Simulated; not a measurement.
Ribbons are cut from the relaxed C monolayer (P6/mmm, bond 1.42 Å, gap on the mesh 0.00 eV); N counts dimer lines (armchair) or zigzag chains, and the edge energy is per length, the mean of both edges over the sheet. Caps count from half an H2 molecule.

These are results of DFT PBEsol, scalar-relativistic, plane waves, PAW, not measurements.

Plane waves to 420 eV, a k mesh through Γ of 1×1×13 on the computed 14-atom cell and Gaussian smearing (0.05 eV); no spin polarisation.

Start (armchair, N = 5 with H caps):

```yaml
crystal:
  lattice:
    - [15.80000, 0.00000, 0.00000]
    - [0.00000, 9.30000, 0.00000]
    - [0.00000, 0.00000, 4.25884]
  atoms:
    - { symbol: C, position: [0.65562, 0.50000, 0.33333] }
    - { symbol: C, position: [0.50000, 0.50000, 0.33333] }
    - { symbol: C, position: [0.57781, 0.50000, 0.83333] }
    - { symbol: C, position: [0.34438, 0.50000, 0.33333] }
    - { symbol: C, position: [0.42219, 0.50000, 0.83333] }
    - { symbol: C, position: [0.57781, 0.50000, 0.16667] }
    - { symbol: C, position: [0.65562, 0.50000, 0.66667] }
    - { symbol: C, position: [0.42219, 0.50000, 0.16667] }
    - { symbol: C, position: [0.50000, 0.50000, 0.66667] }
    - { symbol: C, position: [0.34438, 0.50000, 0.66667] }
    - { symbol: H, position: [0.71537, 0.50000, 0.20536] }
    - { symbol: H, position: [0.28463, 0.50000, 0.20536] }
    - { symbol: H, position: [0.71537, 0.50000, 0.79464] }
    - { symbol: H, position: [0.28463, 0.50000, 0.79464] }
```

**Question.** Relax it.

**Answer.** The free energy falls by 14 meV/atom.

```
edge energy (eV/Å)   : 0.046
period (Å)           : 4.295
gap on the mesh (eV) : 0.43
```

Relaxed structure:
```xyz
14
Lattice="15.8000 0.0000 0.0000 0.0000 9.3000 0.0000 0.0000 0.0000 4.2947" Properties=species:S:1:pos:R:3 pbc="T T T"
C    10.3328    4.6500    1.4636
C     7.9000    4.6500    1.4305
C     9.1311    4.6500    3.5796
C     5.4672    4.6500    1.4636
C     6.6689    4.6500    3.5796
C     9.1311    4.6500    0.7151
C    10.3328    4.6500    2.8311
C     6.6689    4.6500    0.7151
C     7.9000    4.6500    2.8642
C     5.4672    4.6500    2.8311
H    11.2933    4.6500    0.9453
H     4.5067    4.6500    0.9453
H    11.2933    4.6500    3.3495
H     4.5067    4.6500    3.3495
```

An odd mesh misses points on the zone edge, so a gap read on it can be too wide.

Time: 13 s on 4 threads of Intel(R) Xeon(R) 6975P-C (Granite Rapids), on a shared host, peak memory 1.1 GiB.